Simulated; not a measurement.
Relaxing aluminium (bcc)

Computed with an electronic-structure code, DFT, PBEsol, plane waves (420 eV) with PAW, scalar-relativistic. (PAW data from PBE, frozen cores regenerated.)

k-point mesh 14×14×14, Fermi-Dirac smearing 0.1 eV, no spin polarisation. Cell and atoms relax.

Starting structure:

```yaml
crystal:
  lattice:
    - [-1.60708, 1.60708, 1.60708]
    - [1.60708, -1.60708, 1.60708]
    - [1.60708, 1.60708, -1.60708]
  atoms:
    - { symbol: Al, position: [0.00000, 0.00000, 0.00000] }
```

Q: What cell does the relaxation end in?

A: Im-3m with a = 3.214 Å; 16.60 Å³ per atom against 16.60 at the start (0.0 %).

Q: How much energy does the relaxation gain?

A: 0.0 meV per atom.

Path of the relaxation (the plane waves are chosen anew near the end, which can shift the energy a little):

```
step  E − E(final) (meV/atom)  V (Å³/atom)  P (GPa)  max force (eV/Å)
   0                     0.00       16.602     0.03             0.000
   1                     0.00       16.602     0.03             0.000
```

Timing: the PBEsol relaxation behind this needed 0.94 s of wall time on 2 threads of Arm Neoverse V1. The host was shared with other jobs. The program was a development build.
